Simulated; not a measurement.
## Relaxing rhenium (A15)

Theory: DFT, r2SCAN, plane waves (500 eV) with PAW, scalar-relativistic. (PAW data from PBE, frozen cores regenerated.)

k-point mesh 5×5×5, Fermi-Dirac smearing 0.1 eV, no spin polarisation. Cell and atoms relax.

Starting structure:

```cif
data_structure
_symmetry_space_group_name_H-M 'P 1'
_symmetry_Int_Tables_number 1
_cell_length_a 4.9009
_cell_length_b 4.9009
_cell_length_c 4.9009
_cell_angle_alpha 90.000
_cell_angle_beta 90.000
_cell_angle_gamma 90.000
_cell_volume 117.71
loop_
_atom_site_label
_atom_site_type_symbol
_atom_site_fract_x
_atom_site_fract_y
_atom_site_fract_z
_atom_site_occupancy
Re1 Re 0.00000 0.00000 0.00000 1
Re2 Re 0.50000 0.50000 0.50000 1
Re3 Re 0.25000 0.00000 0.50000 1
Re4 Re 0.75000 0.00000 0.50000 1
Re5 Re 0.50000 0.25000 0.00000 1
Re6 Re 0.50000 0.75000 0.00000 1
Re7 Re 0.00000 0.50000 0.25000 1
Re8 Re 0.00000 0.50000 0.75000 1
```

Question: What cell does the relaxation end in?

Answer: Pm-3n with a = 4.924 Å; 14.92 Å³ per atom against 14.71 at the start (1.4 %).

Question: How much energy does the relaxation gain?

Answer: 3.5 meV per atom.

Run time: the r2SCAN relaxation behind this (8 atoms in its input) took 45 s on 2 threads (processor not recorded). The program was a development build.
